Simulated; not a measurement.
## SnO2 monolayer (1T): the cell at rest

Task: relax SnO2 monolayer (1T) tightly.

Program: an electronic-structure code. Level of theory: DFT PBE, scalar-relativistic, plane waves, PAW. Results are calculated unless marked as measured.

## (1) The structure

The cell holds 3 atoms: 1 Sn and 2 O. Cell: a = 3.320 Å, b = 3.320 Å, c = 20.000 Å, α = 90.0°, β = 90.0°, γ = 120.0°. Vacuum lies along c.

## (2) Probe on a coarse mesh

First a cheap look: the gap decides the mesh and the occupations, the pressure tells how far the cell has to move.

The program solves this slab on a cell height of its own, 28.3 Å, in place of the one typed.

input.yaml

```yaml
crystal:
  lattice:
    - [3.32, 0.0, 0.0]
    - [-1.66, 2.8752, 0.0]
    - [0.0, 0.0, 20.0]
  atoms:
    - { symbol: Sn, position: [0.0, 0.0, 0.5] }
    - { symbol: O, position: [0.333333, 0.666667, 0.55635] }
    - { symbol: O, position: [0.666667, 0.333333, 0.44365] }
  periodic: [true, true, false]
kpoints:
  mp_grid: { grid: [6, 6, 1] }
hamiltonian:
  xc: pbe
scf:
  occupations: { method: gaussian, width: 0.1 }
output:
  forces: true
  stress: true
  eigenvalues: true
```

The run is started by

```
$ dft run input.yaml --threads 8 --pin off --max-ram 14336MiB --backend cpu --events-out ev --progress --plain --runs-dir out
```

Numbers of over 12 decimals in the logs are rounded to 6 here.

Output:

```text
[...]
--- Band table (eV; the first three rows and the last of 7) ---
  k-point 0: bands = [... 9 lower, -9.4031, -9.0862, -9.0862, -8.8764, -6.4990, -3.3688, -0.2601, -0.2097]
  k-point 1: bands = [... 9 lower, -9.8564, -9.4987, -8.9492, -8.7141, -5.5913, -2.4504, -0.0758, 0.2840]
  k-point 2: bands = [... 9 lower, -10.4888, -9.7189, -8.9057, -8.6483, -4.5432, -1.8571, 0.1785, 1.6083]
  k-point 6: bands = [... 9 lower, -11.5827, -10.7680, -8.7341, -8.7341, -3.6946, 0.1240, 0.1240, 0.7767]
[key lines of the parts left out:]
SCF converged after 7 iterations
Free energy (F): -7158.177888 eV
Fermi energy:    -7.539684 eV
P = ½ c Tr σ = -7.3421 N/m
```

Elapsed: 1.5 s, on 8 threads of Arm Neoverse N1, shared host; peak memory 0.53 GiB.

A gap read on the k-mesh alone can miss the band edges.

This step gave:

- gap on the k-mesh: 2.093 eV
- direct gap on mesh: 2.377 eV
- area per atom: 3.182 Å²

The coarse mesh shows a gap of 2.09 eV.

## (3) Rough relaxation

The start is far from rest, so a relaxation with loose tolerances brings it close first.

The program solves this slab on a cell height of its own, 28.3 Å, in place of the one typed.

Edit input.yaml of step 2 so:

```diff
@@ -11,3 +11,3 @@
 kpoints:
-  mp_grid: { grid: [6, 6, 1] }
+  mp_grid: { grid: [9, 9, 1] }
 hamiltonian:
@@ -20 +20,6 @@
   eigenvalues: true
+relax:
+  adjacent_minimum: "off"
+  f_tol: 0.05
+  max_steps: 80
+  cell: { stress_2d_tol: 0.02 }
```

Output:

```text
[...]
Crystal: 3 atoms, lattice volume = 270.219 Å³
Basis set: ecut = 420 eV, 5375 PW (Γ), exchange–correlation on 48×48×384 points (8 copies of the dense FFT grid, shifted against one another)
Bands: 17, of which v1, the nominal top of the filled ones, is band 13 counted from 1 (12 counted from 0)
Symmetry: 12 space group operations
[...]
F+E_penalty+E_count = -7158.52140856 eV   max|allowed force component| = 7.301e-4 eV/Å   (the final SCF, on the basis selected at the relaxed cell)
  cell:  # Å, volume = 255.4017 Å³
    - [3.227691, 0.0, 0]
    - [-1.613846, 2.795263, 0]
    - [0, 0, 28.308]
  atoms:
    - { symbol: Sn, position: [0, 0, 0.353257] }
    - { symbol: O, position: [0.333333, 0.666667, 0.388991] }
    - { symbol: O, position: [0.666667, 0.333333, 0.317523] }
[key lines of the parts left out:]
SCF converged after 6 iterations
Free energy (F): -7158.521409 eV
Fermi energy:    -7.011501 eV
P = ½ c Tr σ = -0.0050 N/m
```

It took 9.7 s on 8 threads; peak memory 0.64 GiB; 64 s of CPU time.

Relaxation path:

```
step  energy less that of the first step (eV)  largest force component (eV/Å)  volume (Å³)
   1                                   0.0000                          1.6888       270.22
   2                                  -0.2911                          0.5396       265.23
   3                                  -0.3491                          0.0043       257.28
   4                                  -0.3511                          0.0077       255.60
   5                                  -0.3510                          0.0002       255.83
  6*                                  -0.3430                          0.0010       255.83
   7                                  -0.3434                          0.0007       255.40
  8*                                  -0.3431                          0.0007       255.40
```

Relaxation steps marked * repeat the geometry before them on a plane-wave basis chosen anew for their cell, so energy and pressure can jump there.

Forces are held to the 12 operations that the run works with; a distortion that breaks them can't arise in this run.

```
cell as run  before  after  change
      a (Å)   3.320  3.228  -2.8 %
      b (Å)   3.320  3.228  -2.8 %
```

The atoms that moved most (Å, along periodic axes as changes of fractional coordinates times the final cell, across vacuum about the mean position):

```
atom     dx     dy      dz  length
  O3  0.000  0.000   0.115   0.115
  O2  0.000  0.000  -0.115   0.115
```

Final coordinates:

```
Sn O
1.0
     3.22769    0.00000    0.00000
    -1.61385    2.79526    0.00000
     0.00000    0.00000   28.30800
Sn O
1 2
Direct
  0.00000 0.00000 0.35326
  0.33333 0.66667 0.38899
  0.66667 0.33333 0.31752
```

This step gave:

| Quantity | Value |
| --- | --- |
| gap on the k-mesh | 2.619 eV |
| direct gap on mesh | 3.170 eV |
| area per atom | 3.007 Å² |

The relaxation ends with a largest force component of 7.3e-4 eV/Å.

## (4) Bringing the structure to rest

The cell and atoms are relaxed, since residual forces and stress would shift the frequencies.

input.yaml

```yaml
crystal:
  lattice:
    - [3.2276912729, 0.0, 0.0]
    - [-1.6138456364, 2.7952626379, 0.0]
    - [0.0, 0.0, 28.308]
  atoms:
    - { symbol: Sn, position: [0.0, 0.0, 0.3532570298] }
    - { symbol: O, position: [0.3333333333, 0.6666666667, 0.3889910484] }
    - { symbol: O, position: [0.6666666667, 0.3333333333, 0.3175230112] }
  periodic: [true, true, false]
kpoints:
  mp_grid: { grid: [9, 9, 1] }
hamiltonian:
  xc: pbe
scf:
  occupations: { method: gaussian, width: 0.02 }
output:
  forces: true
  stress: true
  eigenvalues: true
  write_density: true
  write_potential: true
  elf: true
  volumetric_format: npy
relax:
  adjacent_minimum: "off"
  f_tol: 0.005
  max_steps: 80
  cell: { stress_2d_tol: 0.02 }
```

Output:

```text
[...]
Crystal: 3 atoms, lattice volume = 255.402 Å³
Basis set: ecut = 420 eV, 5075 PW (Γ), exchange–correlation on 48×48×384 points (8 copies of the dense FFT grid, shifted against one another)
Bands: 17, of which v1, the nominal top of the filled ones, is band 13 counted from 1 (12 counted from 0)
Symmetry: 12 space group operations
[...]
k-points: 12 of 81
[...]
SCF iter   1: F=—  HF=-7158.521439 eV  |F-HF|=—  |Δ(HF+E_count)|=         —  Δρ=1.23e-3  dr2=2.52e-3  ethr=1.77e-3  ⟨swp⟩=12.7  Hψ=1817  notcnv=0
[...]
SCF iter   9: F=-7158.521409 eV  HF=-7158.521409 eV  |F-HF|=2.27e-11  |Δ(HF+E_count)|=  7.73e-11  Δρ=1.15e-8  dr2=4.66e-13  ethr=1.00e-12  ⟨swp⟩=9.2  Hψ=1388  notcnv=0
SCF 1 converged in 9 iterations: F = -7158.521409 eV  dr2 = 4.66e-13
[...]
relax step   1: F+E_penalty+E_count = -7158.52140856 eV  Δ(F+E_penalty+E_count) = +0.000e0 eV  max|allowed force component| = 7.320e-4 eV/Å  Δτ_max = 0.0000 Å  P = -0.005 N/m  Ω = 255.402 Å³  fix = [c, alpha, beta]  reactions: c +0.000 N/m  (9 SCF iters, accepted)
[...]
SCF iter   1: F=—  HF=-7158.521410 eV  |F-HF|=—  |Δ(HF+E_count)|=         —  Δρ=5.45e-7  dr2=7.32e-10  ethr=1.14e-7  ⟨swp⟩=6.4  Hψ=2920  notcnv=0
eigensolver tolerance schedule: the retry pair's looser diagonalisation over-reported the residual by 40627.31 of it (diagonalisation noise at an unbounded share of the residual, at the tolerance the schedule requests for it); recorded, not acted on — ethr = c·dr2/N_el stays at c = 1.0e-1
[...]
SCF iter   2: F=—  HF=-7158.521409 eV  |F-HF|=—  |Δ(HF+E_count)|=   1.05e-6  Δρ=7.12e-7  dr2=1.15e-9  ethr=2.82e-12  ⟨swp⟩=7.2  Hψ=937  notcnv=0
[...]
SCF iter   9: F=-7158.521409 eV  HF=-7158.521409 eV  |F-HF|=3.37e-11  |Δ(HF+E_count)|=  1.64e-11  Δρ=3.13e-8  dr2=2.37e-12  ethr=1.00e-12  ⟨swp⟩=11.2  Hψ=1384  notcnv=0
SCF 2 converged in 9 iterations: F = -7158.521409 eV  dr2 = 2.37e-12
relax step   2: F+E_penalty+E_count = -7158.52140856 eV  Δ(F+E_penalty+E_count) = -5.457e-11 eV  max|allowed force component| = 7.296e-4 eV/Å  Δτ_max = 0.0000 Å  P = -0.005 N/m  Ω = 255.402 Å³  fix = [c, alpha, beta]  reactions: c +0.000 N/m  stress off target by 4.98e-3 N/m on what of the cell is left free  SCF on the basis re-selected at this cell (its energy is not comparable with the rows above)  (9 SCF iters)
basis re-selected at this cell: Δ(F+E_penalty+E_count) = -5.457e-11 eV, ΔP = -0.000 N/m vs the last step (what re-selecting the basis moved, of the pressure what is left beyond the Pulay correction that the steps carried, after the strain that the cell walked since its last selection, with what the two solves' SCF thresholds leave and, on support functions, any second-order correction that the steps lacked; it is no  [...]
WARN: The output density's exchange-correlation potential varies sharply where the density is thin. Do not read a vacuum level from v_tot or v_xc, or from such a field of the output density. On a cell that repeats whose density bears no net charge and no dipole along the vacuum's axis use v_es (v_loc + v_h of the components); under efield.dipole_correction with no amplitude use v_es + v_field, which holds any externa [...]
SCF converged after 9 iterations
Free energy (F): -7158.521409 eV
[...]
Internal energy: -7158.521409 eV  (E = F + TS)
E sigma→0 (E₀):  -7158.521409 eV
Fermi energy:    -7.014790 eV
[...]
--- Forces (eV/Å), atoms counted from 1 ---
  atom   1  Sn     0.00000000     0.00000000     0.00000000
  atom   2  O      0.00000000    -0.00000000     0.00072958
  atom   3  O      0.00000000     0.00000000    -0.00072958
  max |Σ_I F_I| component: 2.78e-17 eV/Å
--- 2D stress c σ (N/m, compression-positive) ---
       -0.004977       0.000000       0.000000
        0.000000      -0.004977       0.000000
        0.000000       0.000000       0.000000
  P = ½ c Tr σ = -0.0050 N/m
--- Band table (eV; the first three rows and the last of 12) ---
  k-point 0: bands = [... 9 lower, -9.4743, -9.0392, -9.0392, -8.8757, -5.7055, -2.5646, -0.2252, -0.2132]
  k-point 1: bands = [... 9 lower, -9.7825, -9.3357, -8.9029, -8.6196, -5.1255, -2.1445, -0.0458, 0.0330]
  k-point 2: bands = [... 9 lower, -10.3250, -9.5480, -8.7761, -8.4930, -4.0121, -1.3627, 0.3653, 0.7687]
  k-point 11: bands = [... 9 lower, -11.8029, -10.8395, -8.4615, -8.4615, -2.0847, 1.4905, 1.9857, 1.9857]
--- Relaxed structure (1 steps of the walk, 1 accepted, 1 SCFs on fresh bases) ---
[...]
cell:  # Å, volume = 255.4017 Å³
    - [3.227691, -2.886753487961015e-11, 0.0]
    - [-1.613846, 2.795263, 0.0]
    - [0.0, 0.0, 28.308]
  atoms:
    - { symbol: Sn, position: [0.0, 0.0, 0.353257] }
    - { symbol: O, position: [0.333333, 0.666667, 0.3889910484] }
    - { symbol: O, position: [0.666667, 0.333333, 0.317523] }
```

Wall time 3.9 s (8 threads); peak memory 0.63 GiB.

Little changed from the start: no atom moved by 0.005 Å and no cell edge by 0.1 %.

ELF in the ac plane at fractional y = 0.000, with atoms of Sn within 0.2 Å of it. It is the smooth field of the valence electrons, not physical close to the nuclei.

Values, 24 rows by 14 columns, each cell a mean:
```
0.00 0.00 0.00 0.00 0.00 0.00 0.00 0.00 0.00 0.00 0.00 0.00 0.00 0.00
0.00 0.00 0.00 0.00 0.00 0.00 0.00 0.00 0.00 0.00 0.00 0.00 0.00 0.00
0.00 0.00 0.00 0.00 0.00 0.00 0.00 0.00 0.00 0.00 0.00 0.00 0.00 0.00
0.00 0.00 0.00 0.00 0.00 0.00 0.00 0.00 0.00 0.00 0.00 0.00 0.00 0.00
0.00 0.00 0.00 0.00 0.00 0.00 0.00 0.00 0.00 0.00 0.00 0.00 0.00 0.00
0.00 0.00 0.00 0.00 0.00 0.00 0.00 0.00 0.00 0.00 0.00 0.00 0.00 0.00
0.00 0.00 0.00 0.00 0.00 0.00 0.00 0.00 0.00 0.00 0.00 0.00 0.00 0.00
0.00 0.00 0.00 0.00 0.00 0.00 0.00 0.00 0.00 0.00 0.00 0.00 0.00 0.00
0.00 0.00 0.00 0.00 0.00 0.00 0.00 0.00 0.00 0.00 0.00 0.00 0.00 0.00
0.00 0.00 0.00 0.00 0.00 0.00 0.00 0.00 0.00 0.00 0.00 0.00 0.00 0.00
0.00 0.00 0.00 0.00 0.00 0.00 0.00 0.00 0.00 0.00 0.00 0.00 0.00 0.00
0.00 0.00 0.00 0.00 0.00 0.00 0.00 0.00 0.00 0.00 0.00 0.00 0.00 0.00
0.00 0.00 0.00 0.00 0.00 0.00 0.01 0.01 0.00 0.00 0.00 0.00 0.00 0.00
0.01 0.01 0.02 0.03 0.08 0.14 0.19 0.20 0.18 0.12 0.07 0.03 0.02 0.01
0.15 0.15 0.15 0.18 0.27 0.42 0.50 0.53 0.50 0.39 0.25 0.17 0.15 0.15
0.03 0.05 0.11 0.19 0.20 0.19 0.21 0.21 0.21 0.19 0.20 0.18 0.10 0.04
0.14 0.13 0.13 0.16 0.27 0.42 0.51 0.53 0.50 0.39 0.24 0.15 0.13 0.13
0.01 0.01 0.01 0.02 0.05 0.10 0.14 0.15 0.13 0.09 0.05 0.02 0.01 0.01
0.00 0.00 0.00 0.00 0.00 0.00 0.00 0.00 0.00 0.00 0.00 0.00 0.00 0.00
0.00 0.00 0.00 0.00 0.00 0.00 0.00 0.00 0.00 0.00 0.00 0.00 0.00 0.00
0.00 0.00 0.00 0.00 0.00 0.00 0.00 0.00 0.00 0.00 0.00 0.00 0.00 0.00
0.00 0.00 0.00 0.00 0.00 0.00 0.00 0.00 0.00 0.00 0.00 0.00 0.00 0.00
0.00 0.00 0.00 0.00 0.00 0.00 0.00 0.00 0.00 0.00 0.00 0.00 0.00 0.00
0.00 0.00 0.00 0.00 0.00 0.00 0.00 0.00 0.00 0.00 0.00 0.00 0.00 0.00
```
Columns run along a (3.2 Å), rows up along c (28.3 Å). Atoms in or near the plane, at fractional coordinates: Sn at (0.00, 0.35).

Electrostatic potential energy in the ac plane at fractional y = 0.000, with atoms of Sn within 0.2 Å of it. With pseudopotentials it is smooth inside the atoms' cores, unlike the true potential.

Ten even steps from '_' (-14 eV) to '@' (0 eV), each cell a mean:
```
@@@@@@@@@@@@@@@@@@@@@@@@@@@@@@@@@@
@@@@@@@@@@@@@@@@@@@@@@@@@@@@@@@@@@
@@@@@@@@@@@@@@@@@@@@@@@@@@@@@@@@@@
@@@@@@@@@@@@@@@@@@@@@@@@@@@@@@@@@@
@@@@@@@@@@@@@@@@@@@@@@@@@@@@@@@@@@
@@@@@@@@@@@@@@@@@@@@@@@@@@@@@@@@@@
@@@@@@@@@@@@@@@@@@@@@@@@@@@@@@@@@@
@@@@@@@@@@@@@@@@@@@@@@@@@@@@@@@@@@
@@@@@@@@@@@@@@@@@@@@@@@@@@@@@@@@@@
@@@@@@@@@@@@@@@@@@@@@@@@@@@@@@@@@@
@@@@@@@@@@@@@@@@@@@@@@@@@@@@@@@@@@
@@@@@@@@@@@@@@@@@@@@@@@@@@@@@@@@@@
@@@@@@@@@@@@@@@@@@@@@@@@@@@@@@@@@@
@@@@@@@@@@@@@@@@@@@@@@@@@@@@@@@@@@
::::::--==++****####****++==--::::
%%%%##..____..==++++==..____..##%%
------==++**##########****++==----
@@@@@@@@@@@@@@@@@@@@@@@@@@@@@@@@@@
@@@@@@@@@@@@@@@@@@@@@@@@@@@@@@@@@@
@@@@@@@@@@@@@@@@@@@@@@@@@@@@@@@@@@
@@@@@@@@@@@@@@@@@@@@@@@@@@@@@@@@@@
@@@@@@@@@@@@@@@@@@@@@@@@@@@@@@@@@@
@@@@@@@@@@@@@@@@@@@@@@@@@@@@@@@@@@
@@@@@@@@@@@@@@@@@@@@@@@@@@@@@@@@@@
```
Columns run along a (3.2 Å; values clipped at the 3rd and 97th percentile), rows up along c (28.3 Å). Atoms in or near the plane, at fractional coordinates: Sn at (0.00, 0.35).

Valence density in the ac plane at fractional y = 0.000, with atoms of Sn within 0.2 Å of it. It is the smooth field of the valence electrons, not physical close to the nuclei.

Values in e/Å³, 24 rows by 14 columns, each cell a mean:
```
 0  0  0  0  0  0  0  0  0  0  0  0  0  0
 0  0  0  0  0  0  0  0  0  0  0  0  0  0
 0  0  0  0  0  0  0  0  0  0  0  0  0  0
 0  0  0  0  0  0  0  0  0  0  0  0  0  0
 0  0  0  0  0  0  0  0  0  0  0  0  0  0
 0  0  0  0  0  0  0  0  0  0  0  0  0  0
 0  0  0  0  0  0  0  0  0  0  0  0  0  0
 0  0  0  0  0  0  0  0  0  0  0  0  0  0
 0  0  0  0  0  0  0  0  0  0  0  0  0  0
 0  0  0  0  0  0  0  0  0  0  0  0  0  0
 0  0  0  0  0  0  0  0  0  0  0  0  0  0
 0  0  0  0  0  0  0  0  0  0  0  0  0  0
 0  0  0  0  0  0  0  0  0  0  0  0  0  0
 0  0  0  0  0  0  0  0  0  0  0  0  0  0
 1  1  0  0  0  0  0  0  0  0  0  0  0  1
10  8  4  2  1  0  0  0  0  0  1  2  4  8
 0  0  0  0  0  0  0  0  0  0  0  0  0  0
 0  0  0  0  0  0  0  0  0  0  0  0  0  0
 0  0  0  0  0  0  0  0  0  0  0  0  0  0
 0  0  0  0  0  0  0  0  0  0  0  0  0  0
 0  0  0  0  0  0  0  0  0  0  0  0  0  0
 0  0  0  0  0  0  0  0  0  0  0  0  0  0
 0  0  0  0  0  0  0  0  0  0  0  0  0  0
 0  0  0  0  0  0  0  0  0  0  0  0  0  0
```
Columns run along a (3.2 Å), rows up along c (28.3 Å). Atoms in or near the plane, at fractional coordinates: Sn at (0.00, 0.35).

(Continued in part 2 of 2.)

[Logs are printed without paths, hosts, clocks, repeated set-up lines and the standing remarks that a program may print on its own settings, such as how far it seeks lower states.]

[Hosts, paths, dates, database ids (printed as entryN), source tags and the programs' standing remarks are cut or masked in the printed files.]
